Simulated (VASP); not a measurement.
# CsSnI3 (Pm-3m) in VASP: further runs

The runs below take CsSnI3 through single point, relaxation of cell and atoms, with LDA.

Everything below comes from runs of VASP 6.6.1. Logs are shortened: lines on timing, memory, paths and dates and some standing lists are left out, and cuts for length are marked.

### Step 1. Starting point

The structure is cubic, space group Pm-3m (No. 221). The conventional cell has a = 6.036 Å, b = 6.036 Å, c = 6.036 Å, α = 90.00°, β = 90.00°, γ = 90.00°. Cs (site symmetry m-3m) has 12 I at 4.27 Å as nearest neighbours. Sn (site symmetry m-3m) is surrounded by 6 I at 3.02 Å. I (site symmetry 4/mmm) has 2 Sn at 3.02 Å as nearest neighbours.

The cell was built by a generator and needn't be a form met in nature.

### Step 2. Single point, LDA

Contents of INCAR:

```
SYSTEM = CsSnI3
PREC     = Accurate       ! precision mode
ENCUT    = 520            ! plane-wave cutoff, eV
EDIFF    = 1E-6           ! SCF threshold, eV
ISMEAR   = 0              ! smearing method
SIGMA    = 0.01           ! smearing width, eV
LREAL    = .FALSE.        ! projectors in reciprocal space
LASPH    = .TRUE.         ! aspherical terms in the spheres
NELM     = 60             ! most SCF steps
ALGO     = Fast           ! electronic algorithm
ISIF     = 2              ! what is computed and relaxed
LWAVE    = .FALSE.        ! write WAVECAR
LCHARG   = .TRUE.         ! write CHGCAR
GGA      = CA             ! functional
LELF     = .TRUE.         ! ELF
LVHAR    = .TRUE.       
NBANDS   = 30             ! bands
```

Contents of KPOINTS:

```
Automatic mesh
0
G
  6 6 6
  0 0 0
```

Contents of POSCAR:

```
CsSnI3
1.0
    6.0357576109      0.0000000000      0.0000000000
    0.0000000000      6.0357576109      0.0000000000
    0.0000000000      0.0000000000      6.0357576109
Cs Sn I
1 1 3
Direct
    0.5000000000      0.5000000000      0.5000000000
    0.0000000000      0.0000000000      0.0000000000
    0.5000000000      0.0000000000      0.0000000000
    0.0000000000      0.5000000000      0.0000000000
    0.0000000000      0.0000000000      0.5000000000
```

Potentials or basis: VASP PAW LDA potentials, release 64 (Cs_sv, Sn_d, I).

On the command line:

```sh
cat potpaw_LDA.64/Cs_sv/POTCAR potpaw_LDA.64/Sn_d/POTCAR potpaw_LDA.64/I/POTCAR > POTCAR
mpirun -np 1 vasp_std > vasp.out
```

OUTCAR:

```text
SYSTEM = CsSnI3
   PREC = Accurate
   ENCUT = 520
   EDIFF = 1E-6
   ISMEAR = 0
   LREAL = .FALSE.
   LASPH = .TRUE.
   NELM = 60
   ISIF = 2
   GGA = CA

 ion  position               nearest neighbor table
   1  0.500  0.500  0.500-
   2  0.000  0.000  0.000-   3 3.02   4 3.02   5 3.02   5 3.02   4 3.02   3 3.02
   3  0.500  0.000  0.000-   2 3.02   2 3.02
   4  0.000  0.500  0.000-   2 3.02   2 3.02
   5  0.000  0.000  0.500-   2 3.02   2 3.02

  LATTYP: Found a simple cubic cell.
 ALAT       =     6.0357576109

  Lattice vectors:

 A1 = (   6.0357576109,   0.0000000000,   0.0000000000)
 A2 = (   0.0000000000,   6.0357576109,   0.0000000000)
 A3 = (   0.0000000000,   0.0000000000,   6.0357576109)

Analysis of symmetry for initial positions (statically):
=====================================================================
 Subroutine PRICEL returns:
 Original cell was already a primitive cell.

 Routine SETGRP: Setting up the symmetry group for a
 simple cubic supercell.

 Subroutine GETGRP returns: Found 48 space group operations
 (whereof 48 operations were pure point group operations)
 out of a pool of 48 trial point group operations.

The static configuration has the point symmetry O_h .

Analysis of symmetry for dynamics (positions and initial velocities):
=====================================================================
 Subroutine PRICEL returns:
 Original cell was already a primitive cell.

 Routine SETGRP: Setting up the symmetry group for a
 simple cubic supercell.

 Subroutine GETGRP returns: Found 48 space group operations
 (whereof 48 operations were pure point group operations)
 out of a pool of 48 trial point group operations.

The dynamic configuration has the point symmetry O_h .

 Subroutine INISYM returns: Found 48 space group operations
 (whereof 48 operations are pure point group operations),
 and found     1 'primitive' translations

----------------------------------------------------------------------------------------

                                     Primitive cell

  volume of cell :     219.8849

  direct lattice vectors                    reciprocal lattice vectors
     6.035757611  0.000000000  0.000000000     0.165679284  0.000000000  0.000000000
     0.000000000  6.035757611  0.000000000     0.000000000  0.165679284  0.000000000
     0.000000000  0.000000000  6.035757611     0.000000000  0.000000000  0.165679284

  length of vectors
     6.035757611  6.035757611  6.035757611     0.165679284  0.165679284  0.165679284

  position of ions in fractional coordinates (direct lattice)
     0.500000000  0.500000000  0.500000000
     0.000000000  0.000000000  0.000000000
     0.500000000  0.000000000  0.000000000
     0.000000000  0.500000000  0.000000000
     0.000000000  0.000000000  0.500000000

  ion indices of the primitive-cell ions
   primitive index   ion index
                 1           1
                 2           2
                 3           3
                 4           4
                 5           5

----------------------------------------------------------------------------------------

 KPOINTS: Automatic mesh

Automatic generation of k-mesh.
 Grid dimensions read from file:
 generate k-points for:    6    6    6

 Generating k-lattice:

  Cartesian coordinates                     Fractional coordinates (reciprocal lattice)
     0.027613214  0.000000000  0.000000000     0.166666667  0.000000000  0.000000000
     0.000000000  0.027613214  0.000000000     0.000000000  0.166666667  0.000000000
     0.000000000  0.000000000  0.027613214     0.000000000  0.000000000  0.166666667

  Length of vectors
     0.027613214  0.027613214  0.027613214

  Shift w.r.t. Gamma in fractional coordinates (k-lattice)
     0.000000000  0.000000000  0.000000000

 Subroutine IBZKPT returns following result:
 ===========================================

 Found     20 irreducible k-points:

 Following reciprocal coordinates:
            Coordinates               Weight
  0.000000  0.000000  0.000000      1.000000
  0.166667  0.000000  0.000000      6.000000
  0.333333  0.000000  0.000000      6.000000
  0.500000  0.000000  0.000000      3.000000
  0.166667  0.166667  0.000000     12.000000
  0.333333  0.166667  0.000000     24.000000
[... 12 lines left out ...]
  0.500000  0.500000  0.333333      6.000000
  0.500000  0.500000  0.500000      1.000000
   k-points           NKPTS =     20   k-points in BZ     NKDIM =     20   number of bands    NBANDS=     30
   number of dos      NEDOS =    301   number of ions     NIONS =      5
   total plane-waves  NPLWV = 110592
   dimension x,y,z NGX =    48 NGY =   48 NGZ =   48
   dimension x,y,z NGXF=    96 NGYF=   96 NGZF=   96
   ions per type =               1   1   3
   NGX,Y,Z   is equivalent  to a cutoff of  13.22, 13.22, 13.22 a.u.
   NGXF,Y,Z  is equivalent  to a cutoff of  26.44, 26.44, 26.44 a.u.
 SYSTEM =  CsSnI3
   PREC   = accura    normal or accurate (medium, high low for compatibility)
   ISTART =      0    job   : 0-new  1-cont  2-samecut
   ICHARG =      2    charge: 1-file 2-atom 10-const
   ISPIN  =      1    spin polarized calculation?
   LNONCOLLINEAR =      F non collinear calculations
   LSORBIT =      F    spin-orbit coupling
   LASPH  =      T    aspherical Exc in radial PAW
   ENCUT  =  520.0 eV  38.22 Ry    6.18 a.u.  11.22 11.22 11.22*2*pi/ulx,y,z
   NELM   =     60;   NELMIN=  2; NELMDL= -5     # of ELM steps
   EDIFF  = 0.1E-05   stopping-criterion for ELM
   LREAL  =      F    real-space projection
   EDIFFG = 0.1E-04   stopping-criterion for IOM
   NSW    =      0    number of steps for IOM
   IBRION =     -1    ionic relax: 0-MD 1-quasi-New 2-CG
   NFREE  =      0    steps in history (QN), initial steepest desc. (CG)
   ISIF   =      2    stress and relaxation
   ISYM   =      2    0-nonsym 1-usesym 2-fastsym
   POTIM  = 0.5000    time-step for ionic-motion
   TEBEG  =    0.0;   TEEND  =   0.0 temperature during run
   PSTRESS=    0.0 pullay stress
   NELECT =      44.0000    total number of electrons
   NUPDOWN=      -1.0000    fix difference up-down
   EMIN   =  10.00;   EMAX   =-10.00  energy-range for DOS
   EFERMI =   0.00;   METHOD = LEGACY
   ISMEAR =     0;   SIGMA  =   0.01  broadening in eV -4-tet -1-fermi 0-gaus
   EFERMI_NEDOS =   21; number of points for ismear=-14 and -15
   IALGO  =     68    algorithm
   IMIX   =      4    mixing-type and parameters
     AMIX     =   0.40;   BMIX     =  1.00
     AMIX_MAG =   1.60;   BMIX_MAG =  1.00
  volume/ion in A,a.u.               =      43.98       296.77
  Fermi-wavevector in a.u.,A,eV,Ry     =   0.957548  1.809504 12.475160  0.916898
  Thomas-Fermi vector in A             =   2.086576
   LORBIT       =      0    0 simple, 1 ext, 2 COOP (PROOUT), +10 PAW based schemes
   GGA     = CA    functional components
   LHFCALC =     F    Hartree Fock is set to
   AEXX    =    0.0000 exact exchange contribution
   IVDW    =     0    specifies the selected vdW correction
   LEPSILON=     F    determine dielectric tensor
   LRPA    =     F    only Hartree local field effects (RPA)
 non-spin polarized calculation
 RMM-DIIS sequential band-by-band and
 Gauss-broadening in eV      SIGMA  =   0.01
  energy-cutoff  :      520.00
  volume of cell :      219.88
 maximum number of plane-waves:      5960
 NGX is ok and might be reduce to    48
   NGX = 23   NGY = 23   NGZ = 23

 number of electron      44.0000013 magnetization

 Free energy of the ion-electron system (eV)
  ---------------------------------------------------
  ext. energy  EPLUGINS =         0.00000000
  ---------------------------------------------------
  free energy    TOTEN  =       -16.09256479 eV

  energy without entropy =      -16.09249337  energy(sigma->0) =      -16.09252908

 E-fermi :   3.6263     XC(G=0):  -8.2188

 val. band max:        3.0441572951   @ k =   0.5000   0.5000   0.3333
 cond. band min:       3.6293812390   @ k =   0.5000   0.5000   0.5000
 fundamental gap:      0.5852239439
 Fermi energy:         3.6263355381

 k-point     1 :       0.0000    0.0000    0.0000
  band No.  band energies     occupation
      1     -18.8359      2.00000
      2     -18.5720      2.00000
      3     -18.5720      2.00000
      4     -18.5337      2.00000
      5     -18.5337      2.00000
      6     -18.5337      2.00000
[... 22 lines left out ...]
     29       8.4970      0.00000
     30       8.5013      0.00000

 k-point     2 :       0.1667    0.0000    0.0000
  band No.  band energies     occupation
      1     -18.8357      2.00000
      2     -18.5720      2.00000
      3     -18.5714      2.00000
      4     -18.5337      2.00000
      5     -18.5337      2.00000
      6     -18.5337      2.00000
[... 22 lines left out ...]
     29       7.4053      0.00000
     30       8.3849      0.00000

 k-point     3 :       0.3333    0.0000    0.0000
  band No.  band energies     occupation
      1     -18.8353      2.00000
      2     -18.5720      2.00000
      3     -18.5700      2.00000
      4     -18.5339      2.00000
      5     -18.5339      2.00000
      6     -18.5337      2.00000
[... 22 lines left out ...]
     29       7.5183      0.00000
     30       8.0121      0.00000

 k-point     4 :       0.5000    0.0000    0.0000
  band No.  band energies     occupation
      1     -18.8351      2.00000
      2     -18.5720      2.00000
      3     -18.5693      2.00000
      4     -18.5340      2.00000
      5     -18.5340      2.00000
      6     -18.5337      2.00000
[... 22 lines left out ...]
     29       8.0260      0.00000
     30       8.0385      0.00000

 k-point     5 :       0.1667    0.1667    0.0000
  band No.  band energies     occupation
      1     -18.8355      2.00000
      2     -18.5717      2.00000
      3     -18.5710      2.00000
      4     -18.5338      2.00000
      5     -18.5337      2.00000
      6     -18.5337      2.00000
[... 22 lines left out ...]
     29       7.2341      0.00000
     30       7.5692      0.00000
[... 394 lines left out ...]
     29       7.6406      0.00000
     30       8.3449      0.00000

 k-point    18 :       0.5000    0.3333    0.3333
  band No.  band energies     occupation
      1     -18.8342      2.00000
      2     -18.5690      2.00000
      3     -18.5683      2.00000
      4     -18.5342      2.00000
      5     -18.5342      2.00000
      6     -18.5341      2.00000
[... 22 lines left out ...]
     29       7.4815      0.00000
     30       8.0579      0.00000

 k-point    19 :       0.5000    0.5000    0.3333
  band No.  band energies     occupation
      1     -18.8340      2.00000
      2     -18.5686      2.00000
      3     -18.5680      2.00000
      4     -18.5342      2.00000
      5     -18.5342      2.00000
      6     -18.5342      2.00000
[... 22 lines left out ...]
     29       7.3242      0.00000
     30       8.2318      0.00000

 k-point    20 :       0.5000    0.5000    0.5000
  band No.  band energies     occupation
      1     -18.8338      2.00000
      2     -18.5680      2.00000
      3     -18.5680      2.00000
      4     -18.5342      2.00000
      5     -18.5342      2.00000
      6     -18.5342      2.00000
[... 22 lines left out ...]
     29       7.1402      0.00000
     30       8.4435      0.00000

------------------------ aborting loop because EDIFF is reached ----------------------------------------

  FORCE on cell =-STRESS in cart. coord.  units (eV):
  Direction    XX          YY          ZZ          XY          YZ          ZX
  --------------------------------------------------------------------------------------
  -------------------------------------------------------------------------------------
  Total        0.0123587      0.0123587      0.0123587     -0.0000000      0.0000000     -0.0000000
  in kB        0.0900510      0.0900510      0.0900510     -0.0000000      0.0000000     -0.0000000
  external PRESSURE =       0.0900510 kB  Pullay stress =       0.0000000 kB

 VOLUME and BASIS-vectors are now :
 -----------------------------------------------------------------------------
  energy-cutoff  :      520.00
  volume of cell :      219.88
      direct lattice vectors                 reciprocal lattice vectors
     6.035757611  0.000000000  0.000000000     0.165679284  0.000000000  0.000000000
     0.000000000  6.035757611  0.000000000     0.000000000  0.165679284  0.000000000
     0.000000000  0.000000000  6.035757611     0.000000000  0.000000000  0.165679284

 POSITION                                       TOTAL-FORCE (eV/Angst)
 -----------------------------------------------------------------------------------
      3.01788      3.01788      3.01788         0.000000      0.000000      0.000000
      0.00000      0.00000      0.00000         0.000000      0.000000      0.000000
      3.01788      0.00000      0.00000         0.000000      0.000000      0.000000
      0.00000      3.01788      0.00000         0.000000      0.000000      0.000000
      0.00000      0.00000      3.01788         0.000000      0.000000      0.000000
 -----------------------------------------------------------------------------------
    total drift:                               -0.000000     -0.000000      0.000000

  FREE ENERGIE OF THE ION-ELECTRON SYSTEM (eV)
  ---------------------------------------------------
  free  energy   TOTEN  =       -16.0925647903 eV

  energy  without entropy=      -16.0924933725  energy(sigma->0) =      -16.09252908
```

Wall time 2.1 min (1 thread of AMD EPYC 7R43 (Zen 3), shared host); peak memory 0.29 GiB.

Results:

| Property | Result |
| --- | --- |
| Free energy | -16.0926 eV |
| Pressure | 0.0 GPa |
| Band gap on the k mesh | none (metal or under the smearing width) |

### Step 3. Relaxation of cell and atoms, LDA

This run uses another cell than the first one, of 47.90 Å³/atom, 1.089 times its volume.

Contents of INCAR:

```
SYSTEM = CsSnI3
ALGO     = Normal         ! electronic algorithm
EDIFF    = 1E-6           ! SCF threshold, eV
EDIFFG   = -0.005         ! ionic threshold
ENCUT    = 600            ! plane-wave cutoff, eV
IBRION   = 2              ! ionic algorithm
ISIF     = 3              ! what is computed and relaxed
ISMEAR   = 0              ! smearing method
LASPH    = .True.         ! aspherical terms in the spheres
LCHARG   = .False.        ! write CHGCAR
LREAL    = .False.        ! projectors in reciprocal space
LWAVE    = .False.        ! write WAVECAR
NELM     = 60             ! most SCF steps
NSW      = 80             ! ionic steps
PREC     = Accurate       ! precision mode
SIGMA    = 0.01           ! smearing width, eV
```

Contents of KPOINTS:

```
k-points
0
Gamma
  6 6 6
  0 0 0
```

Changes to POSCAR since step 2:

```diff
@@ -2,5 +2,5 @@
 1.0
-    6.0357576109      0.0000000000      0.0000000000
-    0.0000000000      6.0357576109      0.0000000000
-    0.0000000000      0.0000000000      6.0357576109
+    6.2100000000      0.0000000000      0.0000000000
+    0.0000000000      6.2100000000      0.0000000000
+    0.0000000000      0.0000000000      6.2100000000
 Cs Sn I
```

Potentials or basis: VASP PAW LDA potentials, release 64 (Cs_sv, Sn_d, I).

On the command line:

```sh
cat potpaw_LDA.64/Cs_sv/POTCAR potpaw_LDA.64/Sn_d/POTCAR potpaw_LDA.64/I/POTCAR > POTCAR
mpirun -np 1 vasp_std > vasp.out
```

Wall time 8.6 min (1 thread of AMD EPYC 7R43 (Zen 3), shared host); peak memory 0.35 GiB.

The run converged. Its results:

```yaml
Free_energy: -16.0932 eV
Relaxed_volume: 44.05 Å³/atom
Relaxed_cell: a = 6.039 Å, b = 6.039 Å, c = 6.039 Å, α = 90.00°, β = 90.00°, γ = 90.00°
Space_group_after_relaxing_to_0.05_Å: Pm-3m (No. 221)
Energy_gained_by_relaxing: 18.9 meV/atom
Ionic_steps: 15
Pressure_after_relaxing: 0.0 GPa
Band_gap_on_the_k_mesh: none (metal or under the smearing width)
```

The path:
```
step  energy change (eV)  largest force (eV/Å)  pressure (GPa)  volume (Å³)
   1              0.0000                0.0000           -1.46       239.48
   2             -0.0882                0.0000           -0.41       224.66
   3             -0.0943                0.0000            0.02       219.92
   4             -0.0943                0.0000           -0.02       220.30
   5             -0.0943                0.0000           -0.02       220.30
   6             -0.0943                0.0000           -0.03       220.29
   7             -0.0943                0.0000           -0.02       220.29
   8             -0.0943                0.0000           -0.02       220.29
   9             -0.0943                0.0000           -0.02       220.29
  10             -0.0943                0.0000           -0.02       220.29
  11             -0.0943                0.0000           -0.02       220.29
  12             -0.0943                0.0000           -0.02       220.29
  13             -0.0943                0.0000           -0.02       220.29
  14             -0.0943                0.0000           -0.03       220.28
  15             -0.0943                0.0000           -0.02       220.27
```

Final structure:
```yaml
crystal:
  lattice:
    - [6.03924, 0.00000, 0.00000]
    - [0.00000, 6.03924, 0.00000]
    - [0.00000, 0.00000, 6.03924]
  atoms:
    - { symbol: Cs, position: [0.50000, 0.50000, 0.50000] }
    - { symbol: Sn, position: [0.00000, 0.00000, 0.00000] }
    - { symbol: I, position: [0.50000, 0.00000, 0.00000] }
    - { symbol: I, position: [0.00000, 0.50000, 0.00000] }
    - { symbol: I, position: [0.00000, 0.00000, 0.50000] }
```

Levels at points of the mesh, in eV from the Fermi level:
```csv
k point,band 19,band 20,band 21,band 22,band 23,band 24,band 25,band 26
"(0.00, 0.00, 0.00)",-2.74,-2.53,-2.53,-2.53,1.62,2.45,2.45,2.86
"(0.50, 0.00, 0.00)",-2.97,-2.70,-2.70,-1.73,0.84,3.37,3.43,3.67
"(0.50, 0.50, 0.00)",-3.13,-2.89,-2.05,-0.81,0.51,0.51,3.74,3.97
"(0.50, 0.50, 0.50)",-2.03,-2.03,-2.03,0.00,0.00,0.00,0.11,2.41
```
